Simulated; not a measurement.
## What a trial cell of Li₄POs₂ relaxes into

Level of theory: DFT PBE, scalar-relativistic, plane waves, PAW. Cutoff 420 eV, Γ-centred k mesh, Gaussian smearing, no spin polarisation in the final step.

Li₄POs₂ was placed on the sites of a reported Cu2HgI4 cell (P-42m, No. 111), with P in place of Hg, Os in place of Cu, Li in place of I, at a guessed volume.

```
CELL_PARAMETERS angstrom
4.59180 0.00000 0.00000
0.00000 4.59180 0.00000
0.00000 0.00000 4.63334
ATOMIC_POSITIONS crystal
Li 0.25500 0.25500 0.27500
Li 0.25500 0.74500 0.72500
Li 0.74500 0.74500 0.27500
Li 0.74500 0.25500 0.72500
P 0.00000 0.00000 0.00000
Os 0.00000 0.50000 0.50000
Os 0.50000 0.00000 0.50000
```

Cell and atoms relax at zero pressure; the relaxation can't lower the symmetry of the start. After a coarse first stage the cell is made exact in the group found at 0.06 Å.

Formation energies are uncorrected and refer to the elements' standard structures at the same level.

Question: Describe the relaxed structure.

Answer: It keeps P-42m (No. 111), but not the shape of the type it started on. Conventional cell: a = 3.574 Å, c = 8.588 Å. Around Li lie 1 P at 2.35 Å, 4 Li at 2.46–2.60 Å and 2 Os at 2.66 Å; P is coordinated by 4 Li at 2.35 Å; Os has 4 Os at 2.53 Å and 4 Li at 2.66 Å.

```cif
data_structure
_symmetry_space_group_name_H-M 'P-42m'
_symmetry_Int_Tables_number 111
_cell_length_a 3.5740
_cell_length_b 3.5740
_cell_length_c 8.5885
_cell_angle_alpha 90.000
_cell_angle_beta 90.000
_cell_angle_gamma 90.000
_cell_volume 109.70
loop_
_atom_site_label
_atom_site_type_symbol
_atom_site_symmetry_multiplicity
_atom_site_Wyckoff_symbol
_atom_site_fract_x
_atom_site_fract_y
_atom_site_fract_z
_atom_site_occupancy
Li1 Li 4 n 0.25712 0.25712 0.22784 1
P1 P 1 a 0.00000 0.00000 0.00000 1
Os1 Os 2 f 0.00000 0.50000 0.50000 1
```

Question: What are its volume, energy, density and gap?

Answer: The volume per atom is 15.67 Å³. The density is 6.65 g/cm³. The energy over the elements is 0.27 eV/atom. The gap on the 10×10×6 mesh is 0 eV (a metal).

The final run used a 10×10×6 mesh on its 7-atom cell and 0.10 eV smearing. The k mesh leaves about 4 meV/atom of noise in metals. Spin–orbit coupling is left out. Symmetry constrained the relaxation, so the result can be a saddle point.

Cost: 4 runs of about 4.9 core-minutes in all, on Arm Neoverse V1 (shared hosts).